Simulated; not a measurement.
# PaAs in the rocksalt structure

Method: PBE, scalar-relativistic; collinear spin; PAW, 420 eV, Γ-centred 10×10×10 mesh, 0.05 eV Gaussian smearing; PAW files: the program's generated set soft_2.

```yaml
crystal:
  lattice:
    - [0.00000, 2.89431, 2.89431]
    - [2.89431, 0.00000, 2.89431]
    - [2.89431, 2.89431, 0.00000]
  atoms:
    - { symbol: Pa, position: [0.50000, 0.50000, 0.50000] }
    - { symbol: As, position: [0.00000, 0.00000, 0.00000] }
```

The cell was built from a prototype; rock salt is the usual structure of such lanthanide and actinide compounds.

Magnetic state: non-magnetic, site spin moments none.

The cell is relaxed to zero pressure at this level.

Path: Γ–X–U | K–Γ–L–W–X, with Γ = (0.000, 0.000, 0.000), X = (0.500, 0.000, 0.500), U = (0.625, 0.250, 0.625), K = (0.375, 0.375, 0.750), L = (0.500, 0.500, 0.500), W = (0.500, 0.250, 0.750) in reciprocal vectors of the calculation's cell.

Is it a metal or an insulator, and if it has a gap, where are the band edges on this path?

A metal: bands cross the Fermi level.

Bands as a text map, energy in eV from the Fermi level (dashes), each leg drawn with the same width, + spin up, o spin down, # both:
```
  3.71 |                  ###    #    #          # ##   
  3.43 |  ##     #           ## #    ######     #    #  
  3.14 |###     #        # ## ###   ##    #######     # 
  2.86 |##    ##             ####  #        ##   #     #
  2.57 |     #            #      ## #             ##    
  2.29 |    # ####    ###   #                       ####
  2.00 |   # #  ######     #       #                    
  1.71 |  ###     #         ##    #                  #  
  1.43 |###        ##         ####                 ##   
  1.14 |##           ##############################     
  0.86 | #####################   #######################
  0.57 |  #################  #   #        ##############
  0.29 |###        #########################      ###   
  0.00 |#----------------##---###----#############------
 -0.29 | #                 # #   # ##           #       
 -0.57 |                #   #     #              #      
 -0.86 |  #          ###                          #     
 -1.14 |   #        #                              ##   
 -1.43 |    #     ##                                 #  
 -1.71 |     #####                                    ##
 -2.00 |############         #####                  ####
 -2.29 | #       #  #####  ###   #            ########  
 -2.57 |      #   ##  ## ##  #    #         ##   #      
 -2.86 |            #   #   #      #       ##      #    
 -3.14 |  #          #   # #      # #     ##      #     
 -3.43 |     #        ##  # #        #####       #      
 -3.71 |                           #          ###       
 -4.00 |   ##           #                    #          
        Γ      X      UK       Γ       L       W       X
```

No spin–orbit coupling, a notable omission for heavy elements.

A run of the calculation behind this (2 atoms in its input, 2 SCF iterations) took 16 s on 2 threads of Arm Neoverse V1. The command was `dft run input.yaml --threads 2 --pin off --max-ram 3072MiB --backend cpu --events-out ev --progress --plain --runs-dir out`. The host was shared with other jobs. The program was a development build.
